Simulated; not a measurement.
The calculation used an electronic-structure code, DFT PBE, scalar-relativistic, plane waves, PAW. Settings: cutoff 420 eV, Γ-centred meshes spaced at most about 0.3 Å⁻¹, and about 0.25 Å⁻¹ or finer for metals (2π included), Gaussian smearing. No spin polarisation.

Temperature and zero-point effects are left out.

**Question.** Which of these relaxed structures of ZrB2W3 is the lowest in energy?
1. Space group P6/mmm (No. 191), hexagonal, a = 5.411 Å, c = 3.378 Å. Zr has 6 B at 3.12 Å, 12 W at 3.19 Å and 2 Zr at 3.38 Å; B is surrounded by 6 W at 2.30 Å, 3 B at 3.12 Å and 3 Zr at 3.12 Å; W has 4 B at 2.30 Å, 4 W at 2.71 Å, 4 Zr at 3.19 Å and 2 W at 3.38 Å.
2. Space group Cmmm (No. 65), orthorhombic, a = 6.054 Å, b = 9.251 Å, c = 3.071 Å. Around Zr lie 2 B at 2.42 Å, 10 W at 3.03–3.16 Å and 2 Zr at 3.07 Å; B is surrounded by 5 W at 2.16–2.20 Å and 1 Zr at 2.42 Å; W on a site of symmetry mmm is surrounded by 2 B at 2.20 Å, 2 Zr at 3.03 Å and 10 W at 3.07–3.16 Å; W on a site of symmetry 2/m has 4 B at 2.16 Å, 8 W at 3.03–3.16 Å and 4 Zr at 3.16 Å.

**Answer.** 1. The other, cell 2, lies 73 meV/atom higher. Counting B atoms around W and Zr (those within 1.25 times the shortest such distance or 1.15 times the sum of covalent radii; the shortest distance is added where it is long for a bond; a slash parts the counts of unlike sites): cell 1 has Zr 6 from 3.1 Å, W 4; cell 2 has Zr 2, W 2/4. Both come from invented guesses.

Spin–orbit coupling, which can matter for W, is left out. Cells relaxed within their symmetry can be saddle points. Some structure types and database cells were kept out of the candidates from the start, so a known form may be missing.
